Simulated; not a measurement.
## KMgI₃ in 5 trial structures

KMgI₃ was placed in 5 structures, borrowed from other compounds or built from prototypes, and relaxed with PBEsol and then r2SCAN+rVV10, symmetry kept. Energies are static, from a final single point; gaps are the least over its mesh and special points. The cells were built from prototypes, so some may not be known phases; spin polarisation is off.

```tsv
start	ends in	volume (Å³/atom)	energy, r2SCAN+rVV10 (meV/atom)	gap, r2SCAN+rVV10 (eV)	shaken (PBEsol)
KZnF3 type (No. 221)	Pm-3m	38.32	42	1.88	distorts, same energy
cubic perovskite	Pm-3m	38.32	42	1.88	falls 64 meV
CsInF3 type (No. 225)	Pm-3m	38.25	42	1.88	not tested
BiSbTe3 type (No. 160)	R3m	36.98	145	1.63	returns (10 atoms)
SrTiO3 type (No. 140)	I4/mcm	36.93	0	2.78	not tested
```
Energies count from the lowest cell; the last column tells what a randomly displaced small cell does when relaxed without symmetry, which tests only the distortions that fit it.

Of the symmetric cells the lowest is the one started from SrTiO3 type (No. 140), which ends in I4/mcm (No. 140), 42 meV an atom below the next (cubic perovskite). Other structures, not tried here, could lie lower.

The start from KZnF3 type (No. 221), CsInF3 type (No. 225) relaxes into the same structure as cubic perovskite. The falls are PBEsol's, in meV an atom on the shaken cell's own mesh; a cell that falls isn't a minimum, and its place in the table may change once it distorts.

The cells in order of energy (the first three):
- SrTiO3 type (No. 140): I4/mcm, 36.93 Å³ an atom. K is surrounded by 8 I at 3.61–3.94 Å; Mg is surrounded by 6 I at 2.89–2.97 Å; I is surrounded by 2 Mg at 2.89 Å and 2 K at 3.61 Å; I is surrounded by 2 Mg at 2.97 Å and 4 K at 3.94 Å.
- cubic perovskite: Pm-3m, 38.32 Å³ an atom. Around K lie 12 I at 4.08 Å; around Mg lie 6 I at 2.88 Å; around I lie 2 Mg at 2.88 Å and 4 K at 4.08 Å.
- BiSbTe3 type (No. 160): R3m, 36.98 Å³ an atom. Mg is surrounded by 6 I at 2.90–3.14 Å; K is surrounded by 6 I at 3.23–3.70 Å; I is surrounded by 3 Mg at 3.14 Å and 3 K at 3.70 Å; I is surrounded by 3 K at 3.23 Å; I is surrounded by 3 Mg at 2.90 Å.

The lowest symmetric cell:
```
K Mg I
1.0
    -3.94289    3.94289    5.93940
     3.94289   -3.94289    5.93940
     3.94289    3.94289   -5.93940
K Mg I
2 2 6
Direct
  0.75000 0.25000 0.50000
  0.25000 0.75000 0.50000
  0.00000 0.00000 0.00000
  0.50000 0.50000 0.00000
  0.81671 0.31671 0.13342
  0.31671 0.18329 0.50000
  0.68329 0.81671 0.50000
  0.18329 0.68329 0.86658
  0.75000 0.75000 0.00000
  0.25000 0.25000 0.00000
```

No spin-orbit coupling is included; it can move band edges with weight on the heavy atoms by tenths of an eV.

Wall times: r2SCAN+rVV10 single point (5 runs, 5 to 10 atoms), 14 to 82 s each on 2 to 4 threads; r2SCAN+rVV10 relaxation (5 runs, 5 to 10 atoms), 28 s to 3.5 min each on 2 to 4 threads; PBEsol relaxation (8 runs, 5 to 20 atoms), 8 s to 5.7 min each on 2 to 4 threads, plus one NVIDIA H100 GPU for one of the runs. They ran on 2 to 4 threads of various AMD EPYC, Arm Neoverse and Intel Xeon processors, plus one NVIDIA H100 GPU for one of the runs. Launch command of the longest: `dft run input.yaml --threads 2 --pin off --max-ram 2211MiB --backend cpu --events-out ev --progress --plain --runs-dir out`. This isn't a like-for-like benchmark. The hosts were shared, and the program was a development build.
